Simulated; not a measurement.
# Relaxing an invented Si3As2 structure

All numbers below come from DFT PBE, scalar-relativistic, plane waves, PAW. Cutoff 420 eV, Gaussian smearing, Γ-centred meshes. Cell and atoms relax first on a coarse mesh, the cell is then made exact in the group found at 0.06 to 0.08 Å, and last on a converged mesh; the steps can't lower the symmetry of their start. No spin polarisation.

This trial cell of Si3As2 was written down by chemical analogy (R-3m, No. 166). Its size is a guess.

```cif
data_structure
_symmetry_space_group_name_H-M 'R-3m:H'
_symmetry_Int_Tables_number 166
_cell_length_a 3.7500
_cell_length_b 3.7500
_cell_length_c 22.5000
_cell_angle_alpha 90.000
_cell_angle_beta 90.000
_cell_angle_gamma 120.000
_cell_volume 274.02
loop_
_atom_site_label
_atom_site_type_symbol
_atom_site_symmetry_multiplicity
_atom_site_Wyckoff_symbol
_atom_site_fract_x
_atom_site_fract_y
_atom_site_fract_z
_atom_site_occupancy
Si1 Si 6 c 0.33333 0.66667 0.06667 1
Si2 Si 3 a 0.00000 0.00000 0.00000 1
As1 As 6 c 0.66667 0.33333 0.12333 1
```

The zero of energy is the elements' standard structures at the same level; no fitted shifts are applied.

Task: Describe the relaxed structure.

Result: The symmetry stays R-3m (No. 166). The volume per atom stays near 18.3 Å³. The shortest distance goes from 2.51 Å (Si–As) to 2.47 Å (Si–As). Conventional cell: a = 3.641 Å, c = 23.873 Å. Si on a site of symmetry 3m is surrounded by 3 As at 2.47 Å and 3 Si at 2.62 Å; Si on a site of symmetry -3m is surrounded by 6 Si at 2.62 Å; As has 3 Si at 2.47 Å.

```xyz
5
Lattice="1.8205 1.0510 7.9576 -1.8205 1.0510 7.9576 0.0000 -2.1021 7.9576" Properties=species:S:1:pos:R:3 pbc="T T T"
Si    0.0000    0.0000    9.5250
Si    0.0000    0.0000   14.3477
Si    0.0000    0.0000    0.0000
As    0.0000    0.0000   18.7792
As    0.0000    0.0000    5.0935
```

Task: How does it come out in energy, and is it a metal?

Result: The energy over the elements is +0.22 eV/atom and the gap on the 12×12×12 mesh of the 5-atom cell is 0 eV (a metal).

A positive value: parting into the elements would lower its energy.

The last run used Gaussian smearing of 0.10 eV. Weakly bound directions are ill-defined at this level, which has no dispersion term. The reference form of As is held partly by dispersion forces, which this level lacks. Symmetry constrained the relaxation, so the result can be a saddle point. Another cell of the same search, in P-3m1, lies 266 meV/atom lower, so this cell isn't the stable form at this level.

Cost: 3 of the runs behind this (PBE cell relaxation; inputs of 5 to 10 atoms) needed 29 s to 3.5 min of wall time each, on one thread of Intel Xeon Platinum 8259CL (Skylake/Cascade Lake). Launch command: `dft run input.yaml --threads 1 --pin off --max-ram 2560MiB --backend cpu --events-out ev --progress --plain --runs-dir out`. The hosts were shared, and the program was a development build.
